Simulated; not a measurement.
Method: DFT PBE, scalar-relativistic, plane waves, PAW. All cells share a 420 eV cutoff and Γ-centred k meshes spaced at most about 0.3 Å⁻¹ (2π included). No spin polarisation.

Each guess is relaxed in cell and atoms at zero pressure, on a coarse mesh first where it starts far from rest and then on a converged one. The steps can't lower the symmetry of the start, but it can rise. Energies are static (0 K, no zero-point motion).

Two unrelaxed guesses for Sn2GeSe3:

A.

```yaml
crystal:
  lattice:
    - [4.22684, 0.00000, 0.00000]
    - [-2.11342, 3.66055, 0.00000]
    - [0.00000, 0.00000, 10.35360]
  atoms:
    - { symbol: Sn, position: [0.66667, 0.33333, 0.33333] }
    - { symbol: Sn, position: [0.33333, 0.66667, 0.66667] }
    - { symbol: Ge, position: [0.00000, 0.00000, 0.00000] }
    - { symbol: Se, position: [0.33333, 0.66667, 0.16667] }
    - { symbol: Se, position: [0.00000, 0.00000, 0.50000] }
    - { symbol: Se, position: [0.66667, 0.33333, 0.83333] }
```

B.

```yaml
crystal:
  lattice:
    - [-2.11342, 2.98883, 6.34026]
    - [2.11342, -2.98883, 6.34026]
    - [2.11342, 2.98883, -6.34026]
  atoms:
    - { symbol: Sn, position: [0.33333, 0.33333, 0.00000] }
    - { symbol: Sn, position: [0.66667, 0.66667, 0.00000] }
    - { symbol: Ge, position: [0.00000, 0.00000, 0.00000] }
    - { symbol: Se, position: [0.83333, 0.33333, 0.50000] }
    - { symbol: Se, position: [0.50000, 0.00000, 0.50000] }
    - { symbol: Se, position: [0.16667, 0.66667, 0.50000] }
```

Question: Which guess leads to the lower structure, and by how much?

Answer: A ends lower, by 5 meV/atom. A: P-3m1 at 26.7 Å³/atom → P-3m1 at 26.1 Å³/atom; B: Immm at 26.7 Å³/atom → Immm at 26.1 Å³/atom. Counting Ge or Se atoms around Sn (for each partner element, those within 1.25 times its shortest distance or 1.15 times the sum of covalent radii, where it is the nearest in units of that sum or under 1.3), the end of A and the end of B both have Sn 6. End of A. Conventional cell: a = 4.188 Å, c = 10.299 Å. Around Sn lie 6 Se at 3.01 Å; around Ge lie 6 Se at 2.88 Å; around Se on a site of symmetry 3m lie 3 Ge at 2.88 Å and 3 Sn at 3.01 Å; 1 more site not described. End of B. Conventional cell: a = 4.185 Å, b = 5.943 Å, c = 12.614 Å. Sn has 6 Se at 2.98–3.06 Å; Ge is surrounded by 6 Se at 2.87–2.97 Å; Se on a site of symmetry mm2 has 2 Ge at 2.87 Å and 4 Sn at 2.98–3.06 Å; 1 more site not described.

Ends held by symmetry can be saddle points.
